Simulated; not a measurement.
input.yaml

```yaml
crystal:
  lattice:
    - [0.0, 2.1381048899, 2.1381048899]
    - [2.1381048899, 0.0, 2.1381048899]
    - [2.1381048899, 2.1381048899, 0.0]
  atoms:
    - { symbol: Nb, position: [0.0, 0.0, 0.0] }
hamiltonian:
  xc: pbe
  pseudopotentials:
    kind: paw
    paw:
      Nb: "pseudopotentials/Nb.paw"
basis:
  ecutwfc: 420
  fft_grid_basis: typed
kpoints:
  mp_grid: { grid: [14, 14, 14], shift: [0, 0, 0] }
magnetization:
  spin_polarized: false
scf:
  occupations: { method: fermi_dirac, width: 0.1 }
  lower_state_search: "off"
output:
  stress: true
```

and its output:

```
Engine: dft, x86_64-unknown-linux-gnu
Pseudopotentials: kind: paw
Pseudopotential: Nb, paw, valence charge 13, recommended cutoff 420 eV (normal) 
Functional definition: PBE
  parameter kappa = 0.804
  parameter beta = 0.06672455060314922
  exchange = pbe_x(kappa = kappa, mu = beta*pi^2/3)
  correlation = pbe_c(beta = beta)
Crystal: 1 atoms, lattice volume = 19.549 Å³
Basis set: ecut = 420 eV, 387 PW (Γ)
Bands: 11, of which v1, the nominal top of the filled ones, is band 7 counted from 1 (6 counted from 0)
Symmetry: 48 space group operations
Space group: Fm-3m (ITA 225), of the structure as read, at distance tolerance 2.7e-5 Å
k-points: 104 of 2744
Non-local potential: Nb, projectors of the file, l = 0: 3, l = 1: 2, l = 2: 2, l = 3: 1
PAW form: soft (Blöchl's): semilocal exchange-correlation on the pseudo side does not see the compensation charge
PAW one-centre angular grid: Nb, 590 points (default); XC on 64 Gauss nodes
Initial density: superposition of atomic densities (neutral atoms: chi_scale 0, normalization atom), corrected by the library's trained network
Initial wavefunctions: pseudopotential atomic-orbital guess
Functional: x = pbe(κ = 0.804, μ = 0.2195149727645171), c = pbe(β = 0.06672455060314922)
SCF iter   1: F=—  HF=-4551.969828 eV  |F-HF|=—  |Δ(HF+E_count)|=         —  Δρ=2.22e-3  dr2=2.91e-4  ethr=1.77e-3  ⟨swp⟩=4.9  Hψ=6718  notcnv=0
SCF iter   2: F=—  HF=-4551.970012 eV  |F-HF|=—  |Δ(HF+E_count)|=   1.83e-4  Δρ=1.38e-3  dr2=1.30e-4  ethr=2.24e-6  ⟨swp⟩=2.6  Hψ=2573  notcnv=0
SCF iter   3: F=—  HF=-4551.970131 eV  |F-HF|=—  |Δ(HF+E_count)|=   1.19e-4  Δρ=3.05e-4  dr2=6.26e-6  ethr=1.00e-6  ⟨swp⟩=2.5  Hψ=1643  notcnv=0
SCF iter   4: F=—  HF=-4551.970129 eV  |F-HF|=—  |Δ(HF+E_count)|=   1.94e-6  Δρ=1.01e-4  dr2=6.05e-7  ethr=4.81e-8  ⟨swp⟩=2.1  Hψ=1796  notcnv=0
iter 5 did not close the SCF: its close was put off for the readings that it lacked (scf_convergence_deferred on its scf_iter line)
SCF iter   5: F=-4551.970129 eV  HF=-4551.970129 eV  |F-HF|=4.14e-8  |Δ(HF+E_count)|=   4.27e-8  Δρ=3.16e-5  dr2=8.06e-8  ethr=4.66e-9  ⟨swp⟩=1.0  Hψ=1149  notcnv=0
SCF iter   6: F=-4551.970129 eV  HF=-4551.970129 eV  |F-HF|=5.53e-10  |Δ(HF+E_count)|=   1.86e-8  Δρ=4.14e-6  dr2=1.07e-9  ethr=6.20e-10  ⟨swp⟩=2.0  Hψ=4045  notcnv=0
SCF 1 converged in 6 iterations: F = -4551.970129 eV  dr2 = 1.07e-9
SCF converged after 6 iterations
Free energy (F): -4551.970129 eV
Harris-Foulkes:  -4551.970129 eV  (|F-HF|=5.53e-10)
Internal energy: -4551.917789 eV  (E = F + TS)
E sigma→0 (E₀):  -4551.943959 eV
Entropy (-TS):   -0.052340 eV (-52.340 meV/atom)
Fermi energy:    16.499252 eV
--- Per-component energies (eV) ---
  E_band       = -88.850062
  E_kinetic    = 392.397012
  E_local      = -741.015812  (includes V_loc(G=0)·N_el)
  E_nonlocal   = 119.440213
  E_hartree    = 229.722040
  E_xc         = -174.698312
  E_vxc        = -211.797715  (∫ρ·V_xc dr)
  E_paw        = -3073.167718  (= ΣΔE_a)
  E_vpaw       = -107.317653  (= ΣTr[D̂ρ^β])
  E_aug_tail   = 0.000006  (compensation charges beyond the density's cutoff)
  E_ewald      = -1304.595216
  E_smearing   = -0.052340  (= −TS)
  E_closure    = 0.000000  (closes the sum)
  Σ components = -4551.970129   (vs F -4551.970129, Δ=0.00e0)
--- Stress (GPa, compression-positive) ---
       -6.124615       0.000000       0.000000
       -0.000000      -6.124615       0.000000
       -0.000000       0.000000      -6.124615
  P = ⅓ Tr σ = -6.1246 GPa (-61.246 kbar)
```

Launched by

```sh
dft run input.yaml --threads 1 --pin off --max-ram 3584MiB --backend cpu --events-out ev --progress --plain --runs-dir out
```

On 1 thread of Intel(R) Xeon(R) Platinum 8259CL CPU @ 2.50GHz (Skylake/Cascade Lake) (shared host) this took about 1.9 s of wall time and 1.9 s of CPU time.
